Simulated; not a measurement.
A plane-wave DFT run (scalar-relativistic PAW potentials unless the input names others): input and command.

```yaml
crystal:
  lattice:
    - [2.5982972868, 0.0, 0.0]
    - [-1.2991486434, 2.2501914569, 0.0]
    - [0.0, 0.0, 32.0]
  atoms:
    - { symbol: C, position: [0.3333333333, 0.6666666667, 0.5076911333] }
    - { symbol: C, position: [0.6666666667, 0.3333333333, 0.4923088667] }
    - { symbol: F, position: [0.3333333333, 0.6666666667, 0.5505494306] }
    - { symbol: F, position: [0.6666666667, 0.3333333333, 0.4494505694] }
  periodic: [true, true, false]
basis:
  ecutwfc: 500
kpoints:
  mp_grid: { grid: [12, 12, 1] }
hamiltonian:
  xc: pbe
scf:
  occupations: { method: fermi_dirac, width: 0.3 }
output:
  forces: true
  eigenvalues: true
  stress: true
```

```bash
dft run input.yaml --threads 1 --pin off --max-ram 3072MiB --backend cpu --events-out ev --progress --plain --runs-dir out
```

Abridged log:
```
Basis set: ecut = 500 eV, 4761 PW (Γ), exchange–correlation on 40×40×480 points (8 copies of the dense FFT grid, shifted against one another)
Bands: 18, of which v1, the nominal top of the filled ones, is band 11 counted from 1 (10 counted from 0)
Symmetry: 12 space group operations
k-points: 19 of 144
SCF iter   1: F=—  HF=-2116.331952 eV  |F-HF|=—  |Δ(HF+E_count)|=         —  Δρ=3.82e-3  dr2=1.03e-2  ethr=1.77e-3  ⟨swp⟩=8.4  Hψ=2505  notcnv=0
SCF iter   2: F=—  HF=-2116.330322 eV  |F-HF|=—  |Δ(HF+E_count)|=   1.63e-3  Δρ=1.55e-3  dr2=1.95e-3  ethr=4.69e-5  ⟨swp⟩=2.7  Hψ=804  notcnv=0
SCF iter   3: F=—  HF=-2116.330839 eV  |F-HF|=—  |Δ(HF+E_count)|=   5.17e-4  Δρ=6.51e-4  dr2=6.40e-4  ethr=8.89e-6  ⟨swp⟩=3.2  Hψ=675  notcnv=0  defer=1
SCF iter   4: F=—  HF=-2116.330777 eV  |F-HF|=—  |Δ(HF+E_count)|=   6.16e-5  Δρ=1.24e-4  dr2=1.46e-5  ethr=2.91e-6  ⟨swp⟩=3.0  Hψ=652  notcnv=0  defer=1
SCF iter   5: F=—  HF=-2116.330828 eV  |F-HF|=—  |Δ(HF+E_count)|=   5.06e-5  Δρ=2.19e-5  dr2=3.40e-7  ethr=6.61e-8  ⟨swp⟩=3.4  Hψ=730  notcnv=0  defer=2
SCF iter   6: F=-2116.330828 eV  HF=-2116.330828 eV  |F-HF|=1.81e-8  |Δ(HF+E_count)|=   4.19e-7  Δρ=4.29e-6  dr2=1.63e-8  ethr=4.55e-10  ⟨swp⟩=18.8  Hψ=2932  notcnv=0
SCF 1 converged in 6 iterations: F = -2116.330828 eV  dr2 = 1.63e-8
SCF converged after 6 iterations
Free energy (F): -2116.330828 eV
Harris-Foulkes:  -2116.330828 eV  (|F-HF|=1.81e-8)
Internal energy: -2116.329031 eV  (E = F + TS)
E sigma→0 (E₀):  -2116.329930 eV
Entropy (-TS):   -0.001797 eV (-0.449 meV/atom)
Fermi energy:    -5.917439 eV
--- Forces (eV/Å), atoms counted from 1 ---
  atom   1  C      0.00000000     0.00000000     0.00985876
  atom   2  C      0.00000000     0.00000000    -0.00985876
  atom   3  F      0.00000000     0.00000000     0.02941462
  atom   4  F      0.00000000     0.00000000    -0.02941462
--- 2D stress c σ (N/m, compression-positive) ---
        0.788928       0.000000       0.000000
        0.000000       0.788928       0.000000
        0.000000       0.000000       0.000000
  P = ½ c Tr σ = 0.7889 N/m
  ° read free of the cell's end (the report's vacuum.weakly_bound_levels)
```

Apart from outputs and empty bands, the input differs from a reference run on usual settings in scf.occupations.method: "gaussian" → "fermi_dirac"; scf.occupations.width: 0.02 → 0.3; hamiltonian.xc: "r2scan" → "pbe". The reference, at the same geometry (not necessarily relaxed), gave largest force 0.387 eV/Å, gap on the mesh 3.67 eV. This run converged in 6 SCF iterations (reference: 8) with a total energy on another zero, largest force 0.029 eV/Å, gap on the mesh 3.20 eV.

Cost: of two timed runs behind this (inputs of 4 atoms), the shorter took 4.6 s of wall time and the longer 17 s, on one thread (processor not recorded). For example: r2SCAN single point, 17 s. The program was a development build.
